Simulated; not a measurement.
# GdCo2B2 (ThCr2Si2 type): zero-pressure volume and bulk modulus with BLYP

The task here is to estimate one member of a computed series from the others.

Method: DFT BLYP with U = 6 eV on Gd 4f, scalar-relativistic, plane waves, PAW.

3 further runs of the same task are left out: 1 that didn't finish, 2 set aside as unsound or not needed. Runs told in other sessions of the task aren't counted.

### The starting structure

Symmetry: I4/mmm, No. 139, tetragonal system. The conventional cell has a = 3.558 Å, b = 3.558 Å, c = 9.620 Å, α = 90.00°, β = 90.00°, γ = 90.00°. Around Gd (site symmetry 4/mmm) lie 10 B at 2.93 to 3.31 Å and 8 Co at 2.99 Å. Co (site symmetry -4m2) is surrounded by 4 B at 2.00 Å. B (site symmetry 4mm) has 4 Co at 2.00 Å and 4 Gd at 2.93 Å in its first shell of neighbours.

Coordinates:

```
CELL_PARAMETERS angstrom
-1.77907 1.77907 4.80995
1.77907 -1.77907 4.80995
1.77907 1.77907 -4.80995
ATOMIC_POSITIONS crystal
Gd 0.00000 0.00000 0.00000
Co 0.75000 0.25000 0.50000
Co 0.25000 0.75000 0.50000
B 0.34388 0.34388 0.00000
B 0.65612 0.65612 0.00000
```

This cell comes from an earlier session at PBE+U (U_eff = 6 eV on Gd 4f): 12.179 Å³/atom at 0.06 GPa, on a 10×10×10 mesh, metallic, spin moments in the atoms' spheres Gd 7.07 μB.

The first run:

File input.yaml:

```yaml
crystal:
  lattice:
    - [-1.779067856, 1.779067856, 4.809945809]
    - [1.779067856, -1.779067856, 4.809945809]
    - [1.779067856, 1.779067856, -4.809945809]
  atoms:
    - { symbol: Gd, position: [0.0, 0.0, 0.0], spin: 7.78 }
    - { symbol: Co, position: [0.75, 0.25, 0.5], spin: -0.05 }
    - { symbol: Co, position: [0.25, 0.75, 0.5], spin: -0.05 }
    - { symbol: B, position: [0.3438843509, 0.3438843509, 0.0] }
    - { symbol: B, position: [0.6561156491, 0.6561156491, 0.0] }
basis:
  ecutwfc: 420
  ecutrho_ratio: 4
kpoints:
  mp_grid: { grid: [10, 10, 10] }
hamiltonian:
  xc: blyp
  hubbard: { sites: [{ species: Gd, l: f, u_eff: 6.0 }] }
scf:
  occupations: { method: gaussian, width: 0.05 }
  lower_state_search: "off"
output:
  forces: true
  stress: true
  eigenvalues: true
  populations: true
magnetization:
  spin_polarized: true
relax:
  f_tol: 0.02
  max_steps: 40
  cell: { stress_tol: 0.2, fix: [volume] }
checkpoint:
  read: start.run
  write: ck
  compress: false
  write_wavefunctions: false
  write_every: 100000
```

start.run holds the state of a PBE+U run on this cell.

Command:

```
$ dft run input.yaml --threads 8 --pin off --max-ram 12288MiB --backend cpu --events-out ev --progress --plain --runs-dir out
```

Among the steps run: At the given cell; Stepping to 12.703 Å³/atom; Stepping to 12.766 Å³/atom; Volume × 0.98 of the new zero; Volume × 1.02 of the new zero; Volume × 0.96 of the new zero; Volume × 1.04 of the new zero.

One table of the session follows, with a row left open; its other results are not shown here.

It belongs to the step «Energy and pressure against volume». 

```
volume (Å³/atom)  energy (meV/atom)  pressure (GPa)
          12.255               8.44            5.53
          12.510                  ?               ?
          12.766               0.00           -0.05
          13.021               2.00           -2.45
          13.276               7.65           -4.61
```

Estimate the missing values for volume (Å³/atom) = 12.510.

Worked estimate for «energy (meV/atom)». A straight line through the neighbours (12.255, 8.44) and (12.766, 0.00) gives 8.44 + (0.00 − 8.44) × (12.510 − 12.255) / (12.766 − 12.255) = 4.23; a parabola fitted to 3 rows on both sides gives 2.15.

The run gave: energy (meV/atom): 2.01; pressure (GPa): 2.60. In «energy (meV/atom)» the line misses by +2.22 and the parabola by +0.14.

To keep in mind: Warnings in the runs' records: filled band counts differ across k points.

Wall times with 5 atoms in the input, where recorded: BLYP+U fixed-volume relaxation (7 runs), 17 to 39 s each; PBE+U fixed-volume relaxation, 36 s. They ran on 8 threads of Arm Neoverse V1. This isn't a like-for-like benchmark. The hosts were shared, and the program was a development build.
